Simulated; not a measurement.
The calculation used DFT PBE, scalar-relativistic, plane waves, PAW. All cells share a 420 eV cutoff and Γ-centred k meshes spaced at most about 0.3 Å⁻¹ (about 0.25 or finer for metals, 2π included). No spin polarisation.

All energies are static (0 K, no zero-point motion).

Two relaxed structures of In₄TeS:

A.

Space group P4/mmm (No. 123). a = 3.759 Å, b = 3.759 Å, c = 11.893 Å, α = 90.00°, β = 90.00°, γ = 90.00°
```csv
atom,site,symmetry,x,y,z
In,2h,4mm,0.5000,0.5000,0.1603
In,2g,4mm,0.0000,0.0000,0.6339
Te,1a,4/mmm,0.0000,0.0000,0.0000
S,1d,4/mmm,0.5000,0.5000,0.5000
```

B.

Space group Cmmm (No. 65). a = 10.007 Å, b = 11.793 Å, c = 4.167 Å, α = 90.00°, β = 90.00°, γ = 90.00°
```tsv
atom	site	symmetry	x	y	z
In	4j	m2m	0.5000	0.6749	0.5000
In	4g	2mm	0.2789	0.0000	0.0000
Te	2c	mmm	0.5000	0.0000	0.5000
S	2a	mmm	0.0000	0.0000	0.0000
```

Task: Which is lower in energy, and by how much?

Result: A is lower, by 204 meV/atom. A has space group P4/mmm (No. 123), 28.0 Å³/atom and no gap on its mesh; B has space group Cmmm (No. 65), 41.0 Å³/atom and no gap. Counting S or Te atoms around In (for each partner element, those within 1.25 times its shortest distance or 1.15 times the sum of covalent radii, where it is the nearest in units of that sum or under 1.3; the shortest distance is added where it exceeds 1.18 times the sum of covalent radii; a slash parts the counts of unlike sites), A has In 4/4 from 3.1 Å and B has In 2 from 2.9 Å/3. Both come from invented guesses.

Weakly bound directions are ill-defined at this level, which has no dispersion term (P4/mmm, Cmmm), and this can change margins and order among such cells. Spin–orbit coupling, which can matter for Te, is left out. Cells relaxed within their symmetry can be saddle points.
